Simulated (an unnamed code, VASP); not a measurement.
InAsH2 in VASP and in the unnamed code

```xyz
4
Lattice="4.3586 0.0000 0.0000 -2.1793 3.7746 0.0000 0.0000 0.0000 32.0000" Properties=species:S:1:pos:R:3 pbc="T T T"
In    0.0000    2.5164   16.4348
As    2.1793    1.2582   15.5728
H     0.0000    2.5164   18.1689
H     2.1793    1.2582   14.0535
```

The cell was built by a generator and needn't be a form met in nature.

Alike in both runs: functional PBE; dispersion D3(BJ); k mesh 9 × 9 × 1; occupations gaussian, width 0.02 eV; no spin polarisation.

The unnamed code relaxed the structure, and its values are those at the end. VASP's run is a single point on that final structure, the one shown.

```csv
,VASP,unnamed code
version,VASP 6.6.1,unnamed code
potentials or method,"VASP PAW PBE potentials, release 64 (In_d, As, H)","scalar-relativistic, plane waves, PAW"
plane-wave cutoff (eV),520,420
valence electrons in the cell,20,30
```

|  | VASP | unnamed code | unnamed code less VASP |
| --- | --- | --- | --- |
| gap on the k mesh at the Fermi level (eV) | 1.42 | 1.42 | +0.004 |
| least direct gap on the mesh (eV) | 1.42 | 1.42 | +0.004 |
| rms of the force components (eV/Å) | 0.031 | 0.002 | -0.0298 |

The functional is the same, so the differences come from potentials, cutoffs and numerics. The two sets of potentials don't hold the same shells in valence.

Caveats: spin-orbit coupling is left out, which moves the levels of the heavy elements.
